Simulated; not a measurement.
# How settings move the G0W0 gap of GeSi (zincblende)

Zincblende GeSi, relaxed with r2SCAN; one-shot G0W0 without spin-orbit coupling. The cell comes from a prototype generator: it can be a known phase or a hypothetical one. Spin polarisation is off.

```
Ge Si
1.0
     0.00000    2.77233    2.77233
     2.77233    0.00000    2.77233
     2.77233    2.77233    0.00000
Ge Si
1 1
Direct
  0.00000 0.00000 0.00000
  0.25000 0.25000 0.25000
```

Gaps are read over the mesh points alone. G0W0 here is at a finite number of bands, screening cutoff and k mesh, not at the basis limit.

| start | potentials | frequency model | mesh | empty bands | screening cutoff (eV) | Kohn-Sham gap (eV) | G0W0 gap (eV) |
| --- | --- | --- | --- | --- | --- | --- | --- |
| PBE | PAW | contour deformation | 6×6×6 | 96 | 100 | 0.61 | 0.99 |
| PBE | PAW | contour deformation | 6×6×6 | 233 | 180 | 0.61 | 1.07 |
| PBE | PAW | contour deformation | 6×6×6 | 453 | 260 | 0.61 | 1.09 |
| HSE06 | PAW | contour deformation | 6×6×6 | 233 | 180 | 1.17 | 1.31 |
| r2SCAN | PAW | contour deformation | 6×6×6 | 233 | 180 | 0.83 | 1.19 |
| PBE0 | PAW | contour deformation | 6×6×6 | 233 | 180 | 1.81 | 1.46 |
| PBE | PAW | Godby-Needs pole | 6×6×6 | 233 | 180 | 0.61 | 1.05 |
| PBE | PAW | contour deformation | 8×8×8 | 69 | 80 | 0.60 | 0.93 |
| PBE | norm-conserving | contour deformation | 6×6×6 | 233 | 180 | 0.61 | 1.07 |

Over the mesh points the PBE gap of 0.61 eV becomes a quasiparticle gap of 1.09 eV (Γ to X), a change of +0.48 eV. Renormalisation factors Z lie between 0.73 and 0.78.

Raising bands and cutoff together moves the gap by +0.08 eV (100 to 180 eV), then +0.02 eV (180 to 260 eV); the last step is small, which bounds nothing strictly. Starting from HSE06 (1.17 eV against PBE's 0.61 eV) gives 1.31 eV, +0.24 eV from G0W0@PBE at the same screening cutoff. Starting from r2SCAN (0.83 eV against PBE's 0.61 eV) gives 1.19 eV, +0.12 eV from G0W0@PBE at the same screening cutoff. Starting from PBE0 (1.81 eV against PBE's 0.61 eV) gives 1.46 eV, +0.39 eV from G0W0@PBE at the same screening cutoff. The Godby-Needs plasmon pole differs from contour deformation by -0.02 eV. Norm-conserving potentials (wave cutoff 1061 eV against 420 eV) shift the quasiparticle gap by 0.00 eV and the PBE gap by 0.00 eV. On these meshes the dielectric constant comes out too large, which adds an error that these runs don't bound. r2SCAN runs take a wave cutoff of 500 eV.

Time and hardware: 9 timed runs behind this (inputs of 2 atoms) took 45 s to 2.4 min of wall time each (median 77 s), on one NVIDIA H100 GPU, with 2 threads of AMD EPYC 7R13 (Zen 3). The hosts were shared, and the program was a development build.
